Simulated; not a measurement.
Level of theory: DFT PBE, scalar-relativistic, plane waves, PAW. Settings: cutoff 420 eV, Γ-centred meshes spaced at most about 0.3 Å⁻¹, and about 0.25 Å⁻¹ or finer for metals (2π included), Gaussian smearing. Spin is collinear in cells that carry moments; the others ran without spin or lost their moments.

All energies are static (0 K, no zero-point motion).

Two forms of NbTe4Mo were relaxed alike.

A. (no moments) Space group P-3m1 (No. 164), trigonal, a = 3.593 Å, c = 15.559 Å. Nb has 6 Te at 2.81 Å; Te on its first site is surrounded by 3 Nb at 2.81 Å; around Te on its second site lie 3 Mo at 2.76 Å; Mo is surrounded by 6 Te at 2.76 Å.

B. (parallel moments up to 0.3 μB) Space group P-6m2 (No. 187), hexagonal, a = 3.616 Å, c = 17.156 Å. Nb is surrounded by 6 Te at 2.81 Å; Te on its first site has 3 Mo at 2.75 Å; around Te on its second site lie 3 Nb at 2.81 Å; around Mo lie 6 Te at 2.75 Å.

Problem. Which would you expect to be lower, and how large is the difference?

Solution. B is lower, by 90 meV/atom. A has space group P-3m1 (No. 164), 29.0 Å³/atom and no gap on its mesh; B has space group P-6m2 (No. 187), 32.4 Å³/atom and no gap. Their magnetic states differ too, which can make part of the margin. Both come from invented guesses. The lowest form computed isn't among them: it has Nb and Mo ordered on 2H molybdenite sites, space group P-6m2 (No. 187), 27.9 Å³/atom and lies 6 meV/atom below the best shown.

Weakly bound directions are ill-defined at this level, which has no dispersion term (P-3m1, P-6m2), and this can change margins and order among such cells. Spin–orbit coupling, which can matter for Te, is left out. Another magnetic order may lie lower. Cells relaxed within their symmetry can be saddle points. Some candidate types were left out of the draw beforehand, so a known form may be missing.
